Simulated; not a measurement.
# Equation of state of tantalum, diamond

These are results of an electronic-structure code, DFT, PBEsol, plane waves (420 eV) with PAW, scalar-relativistic, not measurements. The PAW files were generated under PBE, with cores re-solved for the functional.

The cell is scaled uniformly from the relaxed one, with fractional coordinates and shape fixed. Energies are extrapolated to zero smearing, pressures are those at the given smearing. Magnetic state: spin not included.

```csv
V (Å³/atom),E − E₀ (meV/atom),P (GPa)
23.816,107.6,11.86
24.898,44.6,7.19
25.981,10.2,3.29
27.063,0.0,0.02
28.146,10.2,-2.74
29.228,37.6,-5.06
30.311,79.6,-7.02
```

Task: Fit a third-order Birch-Murnaghan equation.

Result: V₀ = 27.03 Å³/atom, B₀ = 76 GPa, B₀′ = 3.2.

Cost: 7 timed runs behind this (PBEsol equation of state; inputs of 2 atoms) took 0.93 to 1.7 s of wall time each (median 0.99 s), on 2 threads (processor not recorded). The program was a development build.
